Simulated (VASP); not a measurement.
The system is HfBeTe.

```
Hf Be Te
1.0
     3.99109    0.00000    0.00000
    -1.99555    3.45639    0.00000
     0.00000    0.00000    4.18587
Hf Be Te
1 1 1
Direct
  0.66667 0.33333 0.00000
  0.00000 0.00000 0.50000
  0.33333 0.66667 0.50000
```

The cell was built by a generator and needn't be a form met in nature.

```yaml
Program: VASP 6.6.1
Task: relaxation of cell and atoms
Functional: PBE
Potentials_or_basis: VASP PAW PBE potentials, release 64 (Hf_pv, Be, Te)
Cutoff: 600 eV
k_mesh: 8 × 8 × 7
Occupations: methfessel-paxton, width 0.1 eV
Spin: no spin polarisation
```

At the start: pressure -0.8 GPa; volume 19.25 Å³/atom.

**Question.** How do energy, volume and symmetry change on relaxing?

**Answer.** Over 9 steps the energy falls by 167.1 meV/atom and the volume is 18.80 Å³/atom (-2.3 %); space group P-6m2 (No. 187, to 0.05 Å).

The path:
```csv
step,energy change (eV),largest force (eV/Å),pressure (GPa),volume (Å³)
1,0.0000,0.0000,-0.85,57.74
2,-0.2106,0.0000,-0.54,56.79
3,-0.4005,0.0000,7.43,52.70
4,-0.4402,0.0000,2.88,54.61
5,-0.4614,0.0000,4.49,53.90
6,-0.4541,0.0000,-3.63,59.16
7,-0.5012,0.0000,0.11,56.37
8,-0.5012,0.0000,0.17,56.32
9,-0.5013,0.0000,0.01,56.41
```

Final structure:
```cif
data_structure
_symmetry_space_group_name_H-M 'P 1'
_symmetry_Int_Tables_number 1
_cell_length_a 4.3456
_cell_length_b 4.3456
_cell_length_c 3.4490
_cell_angle_alpha 90.000
_cell_angle_beta 90.000
_cell_angle_gamma 120.000
_cell_volume 56.41
loop_
_atom_site_label
_atom_site_type_symbol
_atom_site_fract_x
_atom_site_fract_y
_atom_site_fract_z
_atom_site_occupancy
Hf1 Hf 0.66667 0.33333 0.00000 1
Be1 Be 0.00000 0.00000 0.50000 1
Te1 Te 0.33333 0.66667 0.50000 1
```

Cost: the PBE cell relaxation behind this (3 atoms in its input) took 78 s (wall time) on one MPI rank of Intel Xeon 6975P-C (Granite Rapids). The command was `mpirun -np 1 vasp_std > vasp.out`. The host was shared, so the time is rough.
